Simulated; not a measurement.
Method: DFT PBE, scalar-relativistic, plane waves, PAW. Settings: cutoff 420 eV, Γ-centred meshes spaced at most about 0.3 Å⁻¹, and about 0.25 Å⁻¹ or finer for metals (2π included), Gaussian smearing. No spin polarisation.

All energies are static (0 K, no zero-point motion).

Two relaxed structures of Hf2Zr5B:

1.

```
Zr Hf B
1.0
     3.31228    0.00000    0.00000
    -1.65614    2.86852    0.00000
     0.00000    0.00000   18.12194
Zr Hf B
5 2 1
Direct
  0.00000 0.00000 0.77566
  0.66667 0.33333 0.92465
  0.33333 0.66667 0.07535
  0.00000 0.00000 0.22434
  0.00000 0.00000 0.50000
  0.66667 0.33333 0.63982
  0.33333 0.66667 0.36018
  0.00000 0.00000 0.00000
```

2.

```
Zr Hf B
1.0
     3.20267    0.00000    0.00000
    -1.60134    2.77360    0.00000
     0.00000    0.00000   37.28288
Zr Hf B
10 4 2
Direct
  0.00000 0.00000 0.81530
  0.33333 0.66667 0.74518
  0.33333 0.66667 0.60513
  0.66667 0.33333 0.53540
  0.00000 0.00000 0.67479
  0.66667 0.33333 0.39487
  0.33333 0.66667 0.46460
  0.00000 0.00000 0.32521
  0.00000 0.00000 0.18470
  0.66667 0.33333 0.25482
  0.00000 0.00000 0.95430
  0.00000 0.00000 0.04571
  0.66667 0.33333 0.11662
  0.33333 0.66667 0.88338
  0.33333 0.66667 0.00020
  0.66667 0.33333 0.99980
```

Task: Which would you expect to be lower, and how large is the difference?

Result: Cell 2 is lower, by 90 meV/atom. Cell 1 has space group P-3m1 (No. 164), 21.5 Å³/atom and no gap on its mesh; cell 2 has space group P-3m1 (No. 164), 20.7 Å³/atom and no gap. Cell 2 holds B–B nets (shortest 1.85 Å); in cell 1 the shortest B–B distance is 3.31 Å. The denser one is the lower, and pressure would at first widen the difference. In cell 1, Zr on a site of symmetry 3m has 3 Hf at 3.12 Å and 9 Zr at 3.31 Å; Hf is surrounded by 6 Zr at 3.12–3.17 Å and 6 Hf at 3.31 Å; B has 6 Zr at 2.35 Å; 2 more sites not described. In cell 2, Zr on its first site is surrounded by 3 Hf at 3.14 Å and 9 Zr at 3.20 Å; around Hf on its first site lie 6 B at 2.51–2.52 Å and 10 Hf at 3.20–3.41 Å; B has 3 B at 1.85 Å and 6 Hf at 2.51–2.52 Å; 5 more sites not described. Both come from invented guesses.

Spin–orbit coupling, which can matter for Hf, is left out. Cells relaxed within their symmetry can be saddle points.
